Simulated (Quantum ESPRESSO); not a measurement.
# NbW (P-6m2) in Quantum ESPRESSO: equation of state, part 2 of 2

Quantum ESPRESSO 7.5.

## (8) Single point, PBE, 14.38 Å³/atom

The input, pw.in:

```
&CONTROL
  calculation = 'scf'
  prefix = 'pwscf'
  outdir = './tmp'
  pseudo_dir = './pseudo'
  tstress = .true.
  disk_io = 'nowf'
/
&SYSTEM
  ibrav = 0
  nat = 2
  ntyp = 2
  ecutwfc = 55
  ecutrho = 440
  nbnd = 21
  occupations = 'smearing'
  smearing = 'fd'
  degauss = 0.00367493
/
&ELECTRONS
  conv_thr = 4d-10
  electron_maxstep = 120
  mixing_beta = 0.5
/
ATOMIC_SPECIES
Nb    92.9064 Nb.pbe-spn-kjpaw_psl.0.3.0.UPF
W    183.8400 W_pbe_v1.2.uspp.F.UPF
CELL_PARAMETERS angstrom
   2.8555789672    0.0000000000    0.0000000000
  -1.4277894785    2.4730039224    0.0000000000
   0.0000000000    0.0000000000    4.0716003072
ATOMIC_POSITIONS crystal
Nb     0.3333333300    0.6666666700    0.0000000000
W      0.6666666700    0.3333333300    0.5000000000
K_POINTS automatic
11 11 7 0 0 0
```

Potentials or basis: SSSP 1.3 efficiency PBE.

The run is started by

```console
OMP_NUM_THREADS=1 pw.x -in pw.in > pw.out
```

pw.out:

```text
This program is part of the open-source Quantum ESPRESSO suite
     for quantum simulation of materials; please cite
         "P. Giannozzi et al., J. Phys.:Condens. Matter 21 395502 (2009);
         "P. Giannozzi et al., J. Phys.:Condens. Matter 29 465901 (2017);
         "P. Giannozzi et al., J. Chem. Phys. 152 154105 (2020);
     in publications or presentations arising from this work. More details at

     file Nb.pbe-spn-kjpaw_psl.0.3.0.UPF: wavefunction(s)  4S 4P renormalized
     Message from routine setup:
     using ibrav=0 with symmetry is DISCOURAGED, use correct ibrav instead

     G-vector sticks info
     --------------------
     sticks:   dense  smooth     PW     G-vecs:    dense   smooth      PW
     Sum         877     439    139                30207    10747    1863

     Using Slab Decomposition

     bravais-lattice index     =            0
     lattice parameter (alat)  =       5.3963  a.u.
     unit-cell volume          =     194.0353 (a.u.)^3
     number of atoms/cell      =            2
     number of atomic types    =            2
     number of electrons       =        27.00
     number of Kohn-Sham states=           21
     kinetic-energy cutoff     =      55.0000  Ry
     charge density cutoff     =     440.0000  Ry
     scf convergence threshold =      4.0E-10
     mixing beta               =       0.5000
     number of iterations used =            8  plain     mixing
     Exchange-correlation= SLA  PW   PBE  PBE
                           (   1   4   3   4   0   0   0)

     celldm(1)=   5.396262  celldm(2)=   0.000000  celldm(3)=   0.000000
     celldm(4)=   0.000000  celldm(5)=   0.000000  celldm(6)=   0.000000

     crystal axes: (cart. coord. in units of alat)
               a(1) = (   1.000000   0.000000   0.000000 )
               a(2) = (  -0.500000   0.866025   0.000000 )
               a(3) = (   0.000000   0.000000   1.425841 )

     reciprocal axes: (cart. coord. in units 2 pi/alat)
               b(1) = (  1.000000  0.577350 -0.000000 )
               b(2) = (  0.000000  1.154701  0.000000 )
               b(3) = (  0.000000 -0.000000  0.701341 )

     PseudoPot. # 1 for Nb read from file:
     Nb.pbe-spn-kjpaw_psl.0.3.0.UPF
     Pseudo is Projector augmented-wave + core cor, Zval = 13.0
     Generated using "atomic" code by A. Dal Corso  v.5.0.99 svn rev. 10869
     Shape of augmentation charge: PSQ
     Using radial grid of 1227 points,  6 beta functions with:
                l(1) =   0
                l(2) =   0
                l(3) =   1
                l(4) =   1
                l(5) =   2
                l(6) =   2
     Q(r) pseudized with 0 coefficients

     PseudoPot. # 2 for W  read from file:
     W_pbe_v1.2.uspp.F.UPF
     Pseudo is Ultrasoft + core correction, Zval = 14.0
     Generated by new atomic code, or converted to UPF format
     Using radial grid of  923 points,  8 beta functions with:
                l(1) =   0
                l(2) =   0
                l(3) =   0
                l(4) =   1
                l(5) =   1
                l(6) =   2
                l(7) =   2
                l(8) =   3
     Q(r) pseudized with  6 coefficients,  rinner =    1.350   1.350   1.350
                                                       1.350   1.350   1.350
                                                       1.350

     atomic species   valence    mass     pseudopotential
     Nb               13.00    92.90640     Nb( 1.00)
     W                14.00   183.84000     W ( 1.00)

     12 Sym. Ops. (no inversion) found

   Cartesian axes

     site n.     atom                  positions (alat units)
         1        Nb     tau(   1) = (  -0.0000000   0.5773503   0.0000000  )
         2        W      tau(   2) = (   0.5000000   0.2886751   0.7129203  )

     number of k points=    64  Fermi-Dirac smearing, width (Ry)=  0.0037
                       cart. coord. in units 2pi/alat
        k(    1) = (   0.0000000   0.0000000   0.0000000), wk =   0.0023613
        k(    2) = (   0.0000000   0.0000000   0.1001915), wk =   0.0047226
        k(    3) = (   0.0000000   0.0000000   0.2003831), wk =   0.0047226
        k(    4) = (   0.0000000   0.0000000   0.3005746), wk =   0.0047226
        k(    5) = (   0.0000000   0.1049728   0.0000000), wk =   0.0141677
        k(    6) = (   0.0000000   0.1049728   0.1001915), wk =   0.0283353
[... 56 lines left out ...]
        k(   63) = (   0.2727273   0.5773503   0.2003831), wk =   0.0283353
        k(   64) = (   0.2727273   0.5773503   0.3005746), wk =   0.0283353

     Dense  grid:    30207 G-vectors     FFT dimensions: (  40,  40,  54)

     Smooth grid:    10747 G-vectors     FFT dimensions: (  25,  25,  40)

     Initial potential from superposition of free atoms

     starting charge      26.8975, renormalised to      27.0000

     negative rho (up, down):  6.328E-02 0.000E+00
     Starting wfcs are   23 randomized atomic wfcs

     Self-consistent Calculation

     iteration #  1     ecut=    55.00 Ry     beta= 0.50
     Davidson diagonalization with overlap
     ethr =  1.00E-02,  avg # of iterations =  4.0

     negative rho (up, down):  6.567E-02 0.000E+00

     total energy              =    -493.10630851 Ry
     estimated scf accuracy    <       0.32944088 Ry

     iteration #  2     ecut=    55.00 Ry     beta= 0.50
     Davidson diagonalization with overlap
     ethr =  1.22E-03,  avg # of iterations =  2.8

     negative rho (up, down):  6.545E-02 0.000E+00

     total energy              =    -493.04565319 Ry
     estimated scf accuracy    <       1.66708323 Ry

     iteration #  3     ecut=    55.00 Ry     beta= 0.50
     Davidson diagonalization with overlap
     ethr =  1.22E-03,  avg # of iterations =  2.0

     negative rho (up, down):  6.716E-02 0.000E+00

     total energy              =    -493.25252596 Ry
     estimated scf accuracy    <       0.01333114 Ry

     iteration #  4     ecut=    55.00 Ry     beta= 0.50
     Davidson diagonalization with overlap
     ethr =  4.94E-05,  avg # of iterations =  2.7
[... 37 lines left out ...]
     negative rho (up, down):  6.757E-02 0.000E+00

     total energy              =    -493.25442870 Ry
     estimated scf accuracy    <          9.5E-09 Ry

     iteration #  9     ecut=    55.00 Ry     beta= 0.50
     Davidson diagonalization with overlap
     ethr =  3.53E-11,  avg # of iterations =  2.0

     negative rho (up, down):  6.757E-02 0.000E+00

     total energy              =    -493.25442870 Ry
     estimated scf accuracy    <          8.9E-10 Ry

     iteration # 10     ecut=    55.00 Ry     beta= 0.50
     Davidson diagonalization with overlap
     ethr =  3.31E-12,  avg # of iterations =  2.1

     negative rho (up, down):  6.757E-02 0.000E+00

     End of self-consistent calculation

          k = 0.0000 0.0000 0.0000 (  1327 PWs)   bands (ev):

   -49.0745 -30.0075 -13.6871 -13.0032 -13.0032  -6.0058  -5.4632  -5.4632
    15.8075  18.5388  23.2838  23.2838  24.6245  24.6245  24.9298  24.9298
    25.4884  27.9285  29.2695  29.2695  36.6225

          k = 0.0000 0.0000 0.1002 (  1332 PWs)   bands (ev):

   -49.0744 -30.0110 -13.6489 -13.0020 -13.0020  -6.0780  -5.4656  -5.4656
    16.1018  18.6985  22.9521  22.9521  24.4714  24.4714  25.2371  25.4176
    25.4176  27.1598  29.5721  29.5721  36.0015

          k = 0.0000 0.0000 0.2004 (  1332 PWs)   bands (ev):

   -49.0739 -30.0189 -13.5611 -12.9995 -12.9995  -6.2409  -5.4710  -5.4710
    16.8586  19.1150  22.6382  22.6382  23.7615  23.7615  24.5759  25.5928
    26.7578  26.7578  29.9081  29.9081  35.4535

          k = 0.0000 0.0000 0.3006 (  1344 PWs)   bands (ev):

   -49.0736 -30.0253 -13.4885 -12.9974 -12.9974  -6.3725  -5.4754  -5.4754
    17.6214  19.5437  22.6340  22.6340  23.1452  23.1452  23.8480  24.4061
    28.2460  28.2460  29.4873  29.4873  35.7828

          k = 0.0000 0.1050 0.0000 (  1329 PWs)   bands (ev):

   -49.0686 -29.9902 -13.6653 -13.0791 -13.0217  -6.0122  -5.5880  -5.4883
    16.1533  18.8025  22.7290  23.5863  24.2469  24.3505  24.6990  25.2131
    25.9862  26.5919  29.5730  31.2000  37.2852
[... 333 lines left out ...]
   -48.9911 -29.7592 -13.7308 -13.5570 -13.3730  -6.6085  -6.3069  -6.0973
    19.2327  20.4400  20.8465  21.5580  23.4963  24.2796  26.1296  29.6405
    30.1360  31.1152  31.4577  32.6231  33.8104

          k = 0.2727 0.5774 0.1002 (  1328 PWs)   bands (ev):

   -48.9910 -29.7583 -13.7383 -13.5624 -13.3893  -6.5883  -6.3070  -6.0675
    19.4226  20.5831  20.8384  21.4676  23.4982  24.0743  25.9655  29.4099
    29.7513  30.1961  31.7153  32.9825  35.1231

          k = 0.2727 0.5774 0.2004 (  1320 PWs)   bands (ev):

   -48.9908 -29.7565 -13.7590 -13.5698 -13.4257  -6.5565  -6.2930  -6.0016
    19.8335  20.9029  21.0020  21.2158  23.3842  23.8318  25.6523  27.8298
    28.9195  29.6019  33.1395  33.7887  36.9020

          k = 0.2727 0.5774 0.3006 (  1322 PWs)   bands (ev):

   -48.9907 -29.7550 -13.7788 -13.5717 -13.4549  -6.5464  -6.2656  -5.9500
    20.1261  20.7641  21.2382  21.6146  23.1262  23.7395  25.6085  26.2719
    28.5431  29.1409  34.4518  34.7968  37.3622

     the Fermi energy is    24.1655 ev

!    total energy              =    -493.25442870 Ry
     estimated scf accuracy    <          6.6E-11 Ry
     smearing contrib. (-TS)   =      -0.00099529 Ry
     internal energy E=F+TS    =    -493.25343341 Ry

     The total energy is F=E-TS. E is the sum of the following terms:
     one-electron contribution =     -12.78488393 Ry
     hartree contribution      =      27.47602157 Ry
     xc contribution           =     -70.70459447 Ry
     ewald contribution        =    -228.74013953 Ry
     one-center paw contrib.   =    -208.49983704 Ry

     convergence has been achieved in  10 iterations

     Computing stress (Cartesian axis) and pressure

     negative rho (up, down):  6.757E-02 0.000E+00
          total   stress  (Ry/bohr**3)                   (kbar)     P=      603.61
   0.00389131  -0.00000000   0.00000000          572.43       -0.00        0.00
  -0.00000000   0.00389131  -0.00000000           -0.00      572.43       -0.00
   0.00000000  -0.00000000   0.00452712            0.00       -0.00      665.96

=------------------------------------------------------------------------------=
   JOB DONE.
=------------------------------------------------------------------------------=
```

Run time: 42 s. Hardware: 1 thread of Arm Neoverse V1, shared host; peak memory 0.27 GiB.

Results:

```yaml
Free_energy: -6711.0684 eV
Pressure: 60.4 GPa
Band_gap_on_the_k_mesh: none (metal or under the smearing width)
```

Caveat: the cell as given lies far from equilibrium.

## (9) Equation of state, PBE

Potentials or basis: SSSP 1.3 efficiency PBE.

No new run: the results of the series are fitted here.

Results:

```yaml
Equilibrium_volume: outside the volumes run
```

Energy against volume, from the lowest point:
| volume (Å³/atom) | energy (meV/atom) |
| --- | --- |
| 12.749 | 904.65 |
| 13.020 | 707.70 |
| 13.292 | 531.34 |
| 13.563 | 373.83 |
| 13.834 | 233.69 |
| 14.105 | 109.51 |
| 14.377 | 0.00 |
